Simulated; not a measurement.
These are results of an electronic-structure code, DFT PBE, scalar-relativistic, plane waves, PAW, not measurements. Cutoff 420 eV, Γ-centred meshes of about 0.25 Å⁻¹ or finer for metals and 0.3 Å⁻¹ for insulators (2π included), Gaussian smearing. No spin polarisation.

Temperature and zero-point effects are left out.

Two forms of Rb₃Sr₂P₃ were relaxed alike.

A.

```cif
data_structure
_symmetry_space_group_name_H-M 'P-62m'
_symmetry_Int_Tables_number 189
_cell_length_a 9.2992
_cell_length_b 9.2992
_cell_length_c 4.0100
_cell_angle_alpha 90.000
_cell_angle_beta 90.000
_cell_angle_gamma 120.000
_cell_volume 300.31
loop_
_atom_site_label
_atom_site_type_symbol
_atom_site_symmetry_multiplicity
_atom_site_Wyckoff_symbol
_atom_site_fract_x
_atom_site_fract_y
_atom_site_fract_z
_atom_site_occupancy
Rb1 Rb 3 g 0.25462 0.00000 0.50000 1
Sr1 Sr 2 c 0.33333 0.66667 0.00000 1
P1 P 3 f 0.63172 0.00000 0.00000 1
```

B.

```cif
data_structure
_symmetry_space_group_name_H-M 'R32:H'
_symmetry_Int_Tables_number 155
_cell_length_a 8.9726
_cell_length_b 8.9726
_cell_length_c 10.7538
_cell_angle_alpha 90.000
_cell_angle_beta 90.000
_cell_angle_gamma 120.000
_cell_volume 749.77
loop_
_atom_site_label
_atom_site_type_symbol
_atom_site_symmetry_multiplicity
_atom_site_Wyckoff_symbol
_atom_site_fract_x
_atom_site_fract_y
_atom_site_fract_z
_atom_site_occupancy
Rb1 Rb 9 e 0.25138 0.25138 0.50000 1
Sr1 Sr 6 c 0.00000 0.00000 0.16894 1
P1 P 9 d 0.35870 0.02536 0.33333 1
```

Question: Which would you expect to be lower, and how large is the difference?

Answer: B is lower, by 23 meV/atom. A has space group P-62m (No. 189), 37.5 Å³/atom and no gap on its mesh; B has space group R32 (No. 155), 31.2 Å³/atom and no gap. Counting P atoms around Rb and Sr (those within 1.25 times the shortest such distance or 1.15 times the sum of covalent radii; a plus sign parts nearer from farther groups), A has Rb 4+2, Sr 3 and B has Rb 4, Sr 6. The denser one is the lower, and pressure would at first widen the difference. In A, Rb has 4 P at 3.64 Å, 4 Rb at 4.01–4.10 Å, 2 P at 4.04 Å and 4 Sr at 4.05 Å; Sr is surrounded by 3 P at 2.95 Å, 2 Sr at 4.01 Å and 6 Rb at 4.05 Å; around P lie 2 Sr at 2.95 Å, 4 Rb at 3.64 Å, 2 P at 4.01 Å and 2 Rb at 4.04 Å. In B, around Rb lie 2 P at 3.19 Å, 2 Sr at 3.42 Å, 2 P at 3.43 Å, 4 Rb at 3.80–3.91 Å, 2 P at 4.04 Å and 2 Sr at 4.21 Å; Sr is surrounded by 3 P at 3.31 Å, 3 Rb at 3.42 Å, 3 P at 3.58 Å, 1 Sr at 3.63 Å and 3 Rb at 4.21 Å; around P lie 2 Rb at 3.19 Å, 2 Sr at 3.31 Å, 2 Rb at 3.43 Å, 2 Sr at 3.58 Å, 2 P at 3.61 Å and 2 Rb at 4.04 Å. Both come from trial cells of a structure search, whose lowest cell (Cm, 33.4 Å³/atom) lies 237 meV/atom below the lower of the two.

For metals, differences of a few meV/atom aren't resolved. The zero gap of R32 may come from the functional, which often closes small gaps, or the cell may be a true semimetal. Cells relaxed within their symmetry can be saddle points. Some types were kept out of the candidates beforehand, so the set may lack a known form.

Cost: 3 of the runs behind this (PBE cell relaxation; inputs of 8 atoms) took 75 s to 3.8 min of wall time each, on 1 to 4 threads of Arm Neoverse V1. Launch command of the longest: `dft run input.yaml --threads 1 --pin off --max-ram 2560MiB --backend cpu --events-out ev --progress --plain --runs-dir out`. The hosts were shared with other jobs. The program was a development build.
